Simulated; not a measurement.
Level of theory: DFT PBE, scalar-relativistic, plane waves, PAW. Settings: cutoff 420 eV, Γ-centred meshes spaced at most about 0.3 Å⁻¹, and about 0.25 Å⁻¹ or finer for metals (2π included), Gaussian smearing. No spin polarisation.

Each guess is relaxed in cell and atoms at zero pressure, on a coarse mesh first where it starts far from rest and then on a converged one. The steps can't lower the symmetry of the start, but it can rise. Energies are static (0 K, no zero-point motion).

Two unrelaxed guesses for Sn3Br:

A.

```
Sn Br
1.0
     4.66341    0.00000    0.00000
     0.00000    4.66341    0.00000
     0.00000    0.00000    4.66341
Sn Br
3 1
Cartesian
  0.0000 2.3317 2.3317
  2.3317 2.3317 0.0000
  2.3317 0.0000 2.3317
  0.0000 0.0000 0.0000
```

B.

```
Sn Br
1.0
     4.57788    0.00000    0.00000
    -2.28894    3.96456    0.00000
     0.00000    0.00000    6.92650
Sn Br
3 1
Cartesian
  2.2889 0.0000 0.0000
  -1.1445 1.9823 0.0000
  1.1445 1.9823 0.0000
  0.0000 0.0000 0.0000
```

Task: Where do they end, and which end is lower?

Result: B ends lower, by 122 meV/atom. A: Pm-3m at 25.4 Å³/atom → Pm-3m at 28.6 Å³/atom; B: P6/mmm at 31.4 Å³/atom → P6/mmm at 29.6 Å³/atom. Counting Sn atoms around Br (those within 1.25 times the shortest such distance or 1.15 times the sum of covalent radii; the shortest distance is added where it is long for a bond), the end of A has Br 12 from 3.4 Å and the end of B has Br 6 from 3.2 Å. End of A. Conventional cell: a = 4.854 Å. Sn has 4 Br at 3.43 Å and 8 Sn at 3.43 Å; around Br lie 12 Sn at 3.43 Å. End of B. Conventional cell: a = 6.481 Å, c = 3.255 Å. Sn has 6 Sn at 3.24–3.26 Å and 2 Br at 3.24 Å; around Br lie 6 Sn at 3.24 Å and 2 Br at 3.26 Å.

Ends held by symmetry can be saddle points. In P6/mmm, Pm-3m an odd number of electrons in the primitive cell allows no gap without spin; a larger cell or a magnetic state could open one.
